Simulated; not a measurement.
Structures of BaCu$_{3}$: which is lowest?

Plane-wave DFT with scalar-relativistic PAW potentials, cutoff 420 eV, Γ-centred meshes chosen by cell and gap, Gaussian smearing with energies taken to zero width. Every cell was relaxed (cell and atoms) in a run of its own, within the symmetry of its start. Functional: PBE.

Relaxed structures (starts from databases or built by putting these elements on another compound's sites):
A. R-3c, 8 atoms in the computed cell, a = 7.195 Å, c = 11.703 Å; sites (symmetry × multiplicity) Ba -3. × 6, Cu .2 × 18; start: built
B. Pm-3m, 4 atoms in the computed cell, a = 4.451 Å; sites (symmetry × multiplicity) Ba m-3m × 1, Cu 4/mm.m × 3; start: built

Q: Rank them by energy. Could pressure change the order?

A:
| structure | group | E − E(lowest) (meV/atom) | V (Å³/atom) | gap on mesh (eV) |
| --- | --- | --- | --- | --- |
| A | R-3c | 0.0 | 21.86 | 0.00 |
| B | Pm-3m | 275 | 22.04 | 0.00 |

A is lowest, 275 meV/atom under B. The lowest is also the densest of these, so pressure wouldn't bring one of the others in at first order. Other structures may lie lower than all of these, and vibrations aren't counted.

Spin-orbit coupling is left out, which matters for the bands of heavy elements.

Of two timed runs behind this (PBE cell relaxation; inputs of 4 to 8 atoms), the shorter needed 66 s of wall time and the longer 3.8 min, on one thread of Arm Neoverse N1. Launch command: `dft run input.yaml --threads 1 --pin off --max-ram 2560MiB --backend cpu --events-out ev --progress --plain --runs-dir out`. The hosts were shared with other jobs. The program was a development build.
